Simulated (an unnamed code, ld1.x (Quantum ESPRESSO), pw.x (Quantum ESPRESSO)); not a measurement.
What a changed setting does to a pw.x run (bcc Si)

Potential: norm-conserving Troullier–Martins (Kleinman–Bylander form), ld1.x (Quantum ESPRESSO) 7.5, LDA (PW92); core [Ne], reference 3s2 3p1.5; waves: 3s (bound): rc 1.25 bohr; 3p (bound): rc 2.25 bohr; 3d channel at 0.1 Ry: rc 1.75 bohr; local part: the d channel; core correction: Bessel-smoothed model core inside 0.85 bohr.

The reference run (k-mesh 15³, cutoffs 145/580 Ry, Fermi–Dirac 0.01 Ry, mixing_beta 0.4, conv_thr 1e-9, no spin) gives -1.23 GPa at 14.087 Å³/atom, where all-electron LAPW gives 0.22 GPa. This run, with its own iteration cap, changes k-mesh points per axis to 1, a wrong or extreme entry chosen on purpose.

```
&control
  calculation='scf', prefix='x', pseudo_dir='./', outdir='./tmp', tstress=.true., disk_io='none'
/
&system
  ibrav=0, nat=1, ntyp=1, ecutwfc=145, ecutrho=580, nbnd=9,
  occupations='smearing', smearing='fd', degauss=0.01
/
&electrons
  conv_thr=1e-09, mixing_beta=0.4, electron_maxstep=70
/
ATOMIC_SPECIES
Si 1.0 Si.UPF
CELL_PARAMETERS angstrom
  -1.52143303 1.52143303 1.52143303
  1.52143303 -1.52143303 1.52143303
  1.52143303 1.52143303 -1.52143303
ATOMIC_POSITIONS crystal
Si 0.0000 0.0000 0.0000
K_POINTS automatic
1 1 1 0 0 0
```

```bash
pw.x < Si.scf.in > Si.scf.out
```

How does the run end?

It converges in 7 iterations; the free energy moves by +16.64 eV/atom and the pressure by +242.59 GPa. The result is not a property of the crystal.

```
Message from routine setup:
     using ibrav=0 with symmetry is DISCOURAGED, use correct ibrav instead
     lattice parameter (alat)  =       4.9798  a.u.
     unit-cell volume          =      95.0638 (a.u.)^3
     number of electrons       =         4.00
     number of Kohn-Sham states=            9
     kinetic-energy cutoff     =     145.0000  Ry
     charge density cutoff     =     580.0000  Ry
     scf convergence threshold =      1.0E-09
     Exchange-correlation= PW
     number of k points=     1  Fermi-Dirac smearing, width (Ry)=  0.0100
     iteration #  1     ecut=   145.00 Ry     beta= 0.40
     total energy              =     -21.40532109 Ry
     estimated scf accuracy    <       0.03540778 Ry
     iteration #  2     ecut=   145.00 Ry     beta= 0.40
     total energy              =     -21.40213917 Ry
     estimated scf accuracy    <       0.01093574 Ry
     iteration #  3     ecut=   145.00 Ry     beta= 0.40
     total energy              =     -21.40279876 Ry
     estimated scf accuracy    <       0.00004384 Ry
     iteration #  4     ecut=   145.00 Ry     beta= 0.40
     total energy              =     -21.40285782 Ry
     estimated scf accuracy    <       0.00000176 Ry
     iteration #  5     ecut=   145.00 Ry     beta= 0.40
     total energy              =     -21.40285799 Ry
     estimated scf accuracy    <       0.00000017 Ry
     iteration #  6     ecut=   145.00 Ry     beta= 0.40
     total energy              =     -21.40285799 Ry
     estimated scf accuracy    <       0.00000001 Ry
     iteration #  7     ecut=   145.00 Ry     beta= 0.40
     the Fermi energy is    23.0983 ev
!    total energy              =     -21.40285800 Ry
     estimated scf accuracy    <          2.7E-11 Ry
     smearing contrib. (-TS)   =      -0.03890040 Ry
     The total energy is F=E-TS. E is the sum of the following terms:
     one-electron contribution =       6.25138995 Ry
     hartree contribution      =       0.16041351 Ry
     xc contribution           =     -17.64952155 Ry
     ewald contribution        =     -10.12623951 Ry
     convergence has been achieved in   7 iterations
          total   stress  (Ry/bohr**3)                   (kbar)     P=     2413.66
     Message from routine punch:
     Nothing written, as per user request (disk_io='none')
```

The run took about 0.6 s on one core of a shared host (Neoverse-V1, 64 threads, 503 GiB, load 17).
